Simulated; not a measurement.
# Two states of FeS

```
Fe S
1.0
     3.37062    0.00000    0.00000
     0.00000    6.74125    0.00000
     0.00000    0.00000    5.99116
Fe S
4 4
Direct
  0.00000 0.25000 0.19000
  0.00000 0.75000 0.19000
  0.50000 0.00000 0.81000
  0.50000 0.50000 0.81000
  0.00000 0.25000 0.69000
  0.00000 0.75000 0.69000
  0.50000 0.00000 0.31000
  0.50000 0.50000 0.31000
```

Single point with PBE. Cutoff 420 eV, PAW datasets, 6×3×4 Γ-centred k mesh, fermi-dirac filling (width 0.079 eV).

State A: Fe1 up, Fe2 down, Fe3 up, Fe4 down (collinear spin). State B: Fe1 up, Fe2 up, Fe3 up, Fe4 up (collinear spin).

Q: Which state is lower, and how do they differ?

A: State A is lower by 47.1 meV an atom at zero smearing; in free energy at this smearing B lies +43.4 meV an atom from A.

```tsv
state	free energy (meV/atom)	largest moment in a small sphere (μB)	net moment (μB/cell)	gap on mesh (eV)	pressure (GPa)	largest force (eV/Å)
A	0.0	3.10	0.00	metal	-10.4	1.33
B	43.4	3.20	14.13	metal	-9.4	1.41
```

Origin: a known structure type with other elements, at an estimated volume, so it need not be a known compound. Caveats: semilocal functionals often miss the gap of such magnets; the k mesh is coarse if the cell is a metal; atoms or cell far from equilibrium.

Cost: of two timed runs behind this (inputs of 8 atoms), the shorter needed 92 s of wall time and the longer 5.1 min, on one thread (processor not recorded). The program was a development build.
